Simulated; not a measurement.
input.yaml

```yaml
crystal:
  lattice:
    - [4.476118499, 0.0, 0.0]
    - [-2.2380592495, 3.8764323305, 0.0]
    - [0.0, 0.0, 2.4072592382]
  atoms:
    - { symbol: V, position: [0.0, 1.0, 0.0] }
    - { symbol: V, position: [0.3333333333, 0.6666666667, 0.5] }
    - { symbol: V, position: [0.6666666667, 0.3333333333, 0.5] }
hamiltonian:
  xc: revpbe
  pseudopotentials:
    kind: paw
    paw:
      V: "pseudopotentials/V.paw"
basis:
  ecutwfc: 420
  fft_grid_basis: typed
kpoints:
  mp_grid: { grid: [11, 11, 17], shift: [0, 0, 0] }
magnetization:
  spin_polarized: false
scf:
  occupations: { method: fermi_dirac, width: 0.1 }
```

Terminal output

```
Engine: dft, aarch64-unknown-linux-gnu
Pseudopotentials: kind: paw
Pseudopotential: V, paw, valence charge 13, recommended cutoff 420 eV (normal) 
Functional definition: revPBE
  parameter kappa = 1.245
  parameter beta = 0.06672455060314922
  exchange = pbe_x(kappa = kappa, mu = beta*pi^2/3)
  correlation = pbe_c(beta = beta)
Crystal: 3 atoms, lattice volume = 41.769 Å³
Basis set: ecut = 420 eV, 819 PW (Γ)
Bands: 24, of which v1, the nominal top of the filled ones, is band 20 counted from 1 (19 counted from 0)
Symmetry: 24 space group operations
Space group: P6/mmm (ITA 191), of the structure as read, at distance tolerance 3.5e-5 Å
k-points: 144 of 2057
Non-local potential: V, projectors of the file, l = 0: 3, l = 1: 2, l = 2: 3, l = 3: 1
PAW form: soft (Blöchl's): semilocal exchange-correlation on the pseudo side does not see the compensation charge
PAW frozen core: V, regenerated for the run's functional, and the local potential with it (the file was generated under x = pbe(κ = 0.804, μ = 0.2195149727645171), c = pbe(β = 0.06672455060314922))
PAW one-centre angular grid: V, 590 points (default); XC on 64 Gauss nodes
Initial density: superposition of atomic densities (neutral atoms: chi_scale 0, normalization atom), corrected by the library's trained network
Initial wavefunctions: pseudopotential atomic-orbital guess
Functional: x = revpbe(κ = 1.245, μ = 0.2195149727645171), c = pbe(β = 0.06672455060314922)
SCF iter   1: F=—  HF=-8746.354489 eV  |F-HF|=—  |Δ(HF+E_count)|=         —  Δρ=8.39e-3  dr2=2.82e-2  ethr=1.77e-3  ⟨swp⟩=3.4  Hψ=10942  notcnv=0
SCF iter   2: F=—  HF=-8746.354277 eV  |F-HF|=—  |Δ(HF+E_count)|=   2.12e-4  Δρ=5.31e-3  dr2=1.25e-2  ethr=7.23e-5  ⟨swp⟩=1.0  Hψ=4610  notcnv=0
SCF iter   3: F=—  HF=-8746.354208 eV  |F-HF|=—  |Δ(HF+E_count)|=   6.98e-5  Δρ=1.06e-3  dr2=3.46e-4  ethr=3.20e-5  ⟨swp⟩=1.8  Hψ=3705  notcnv=0
SCF iter   4: F=—  HF=-8746.354104 eV  |F-HF|=—  |Δ(HF+E_count)|=   1.03e-4  Δρ=1.94e-4  dr2=9.69e-6  ethr=8.86e-7  ⟨swp⟩=2.8  Hψ=7003  notcnv=0
SCF iter   5: F=—  HF=-8746.354107 eV  |F-HF|=—  |Δ(HF+E_count)|=   2.77e-6  Δρ=4.43e-5  dr2=4.07e-7  ethr=2.49e-8  ⟨swp⟩=3.0  Hψ=6934  notcnv=0
SCF iter   6: F=-8746.354107 eV  HF=-8746.354107 eV  |F-HF|=1.92e-8  |Δ(HF+E_count)|=   2.43e-7  Δρ=1.31e-5  dr2=4.92e-8  ethr=2.56e-10  ⟨swp⟩=2.0  Hψ=6894  notcnv=0
SCF 1 converged in 6 iterations: F = -8746.354107 eV  dr2 = 4.92e-8
SCF converged after 6 iterations
Free energy (F): -8746.354107 eV
Harris-Foulkes:  -8746.354107 eV  (|F-HF|=1.92e-8)
Internal energy: -8746.226285 eV  (E = F + TS)
E sigma→0 (E₀):  -8746.290196 eV
Entropy (-TS):   -0.127822 eV (-42.607 meV/atom)
Fermi energy:    16.189822 eV
--- Per-component energies (eV) ---
  E_band       = -457.184264
  E_kinetic    = 1007.681772
  E_local      = -2778.883303  (includes V_loc(G=0)·N_el)
  E_nonlocal   = -138.534295
  E_hartree    = 1270.211298
  E_xc         = -391.183983
  E_vxc        = -495.249061  (∫ρ·V_xc dr)
  E_paw        = -3347.638281  (= ΣΔE_a)
  E_vpaw       = -592.635537  (= ΣTr[D̂ρ^β])
  E_aug_tail   = 0.000800  (compensation charges beyond the density's cutoff)
  E_ewald      = -4367.768295
  E_core_change = -0.112000  (= ΣΔE_core)
  E_smearing   = -0.127822  (= −TS)
  E_closure    = -0.000000  (closes the sum)
  Σ components = -8746.354107   (vs F -8746.354107, Δ=0.00e0)
```

Timing: the run behind this (3 atoms in its input) took 3.2 s of wall time on 2 threads (processor not recorded). The program was a development build.
